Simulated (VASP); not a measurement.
The system is TmN.

```
Tm N
1.0
     0.00000    2.40450    2.40450
     2.40450    0.00000    2.40450
     2.40450    2.40450    0.00000
Tm N
1 1
Direct
  0.50000 0.50000 0.50000
  0.00000 0.00000 0.00000
```

The cell comes from a database or a generator and needn't be the stable form of this composition.

Base run:

* Program: VASP 6.6.1
* Functional: PBEsol
* Potentials or basis: VASP PAW PBE potentials, release 64 (Tm, N)
* Cutoff: 520 eV
* k mesh: 7 × 7 × 7
* Occupations: gaussian, width 0.05 eV
* Spin: collinear spin, ferromagnetic start
* Starting moments: [2.0, 0.0] μB
* Fixed moment: 1 μB

Its results: pressure -5.9 GPa; net moment 1.00 μB per cell; site moments Tm +1.05; N -0.04 μB.

Question: The run is repeated on the same cell with these changes: fixed moment from 1 μB to none; further incar settings from ALGO = Normal; EDIFF = 1e-06 to ALGO = Normal; EDIFF = 1e-07; NBANDS = 25. What comes out?

Answer: Pressure -5.4 GPa; net moment 1.88 μB per cell; site moments Tm +1.70; N +0.12 μB.

Caveats: the magnetic or orbital state may not be the lowest; the PAW data sets were made with another functional, which shifts forces and pressure a little; the total moment is fixed, so each spin has its own Fermi level (some runs).

Cost: of two timed runs behind this (PBEsol single point; inputs of 2 atoms), the shorter took 2.5 min of wall time and the longer 2.9 min, on one MPI rank of AMD EPYC 7R13 (Zen 3). Launch command: `mpirun -np 1 vasp_std > vasp.out`. The hosts were shared with other jobs, which can slow a run.
